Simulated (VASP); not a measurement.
Crystal: Ca3ZrN3.

```
CELL_PARAMETERS angstrom
4.59719 0.00000 0.00000
0.00000 4.59719 0.00000
0.00000 0.00000 4.59719
ATOMIC_POSITIONS crystal
Ca 0.50000 0.00000 0.50000
Ca 0.50000 0.50000 0.00000
Ca 0.00000 0.50000 0.50000
Zr 0.50000 0.50000 0.50000
N 0.00000 0.50000 0.00000
N 0.00000 0.00000 0.50000
N 0.50000 0.00000 0.00000
```

The cell was built by a generator and needn't be a form met in nature.

- Program: VASP 6.6.1
- Task: relaxation of cell and atoms
- Functional: PBE
- Potentials or basis: VASP PAW PBE potentials, release 64 (Ca_sv, Zr_sv, N)
- Cutoff: 520 eV
- k mesh: 3 × 3 × 3
- Occupations: gaussian, width 0.15 eV
- Spin: no spin polarisation

At the start: pressure 35.1 GPa; volume 13.88 Å³/atom.

Problem. How do energy, volume and symmetry change on relaxing?

Solution. Over 3 steps the energy falls by 472.9 meV/atom and the volume is 19.72 Å³/atom (+42.0 %); space group Pm-3m (No. 221, to 0.05 Å).

The path:
```tsv
step	energy change (eV)	largest force (eV/Å)	pressure (GPa)	volume (Å³)
1	0.0000	0.0000	35.13	97.16
2	-3.2195	0.0000	-1.62	146.53
3	-3.3102	0.0000	-0.36	138.01
```

Final structure:
```
Ca Zr N
1.0
     5.16777    0.00000    0.00000
     0.00000    5.16777    0.00000
     0.00000    0.00000    5.16777
Ca Zr N
3 1 3
Direct
  0.50000 0.00000 0.50000
  0.50000 0.50000 0.00000
  0.00000 0.50000 0.50000
  0.50000 0.50000 0.50000
  0.00000 0.50000 0.00000
  0.00000 0.00000 0.50000
  0.50000 0.00000 0.00000
```

Caveat: the k mesh is coarse (spacing up to 0.46 Å⁻¹), so the values aren't converged; the volume moved by over 15 % at a fixed basis, so the end points are rough.

Time and hardware: the PBE cell relaxation behind this (7 atoms in its input) took 12 s of wall time on 4 MPI ranks of Intel Xeon 6975P-C (Granite Rapids). Command: `mpirun -np 4 vasp_std > vasp.out`. The host was shared with other jobs, which can slow a run.
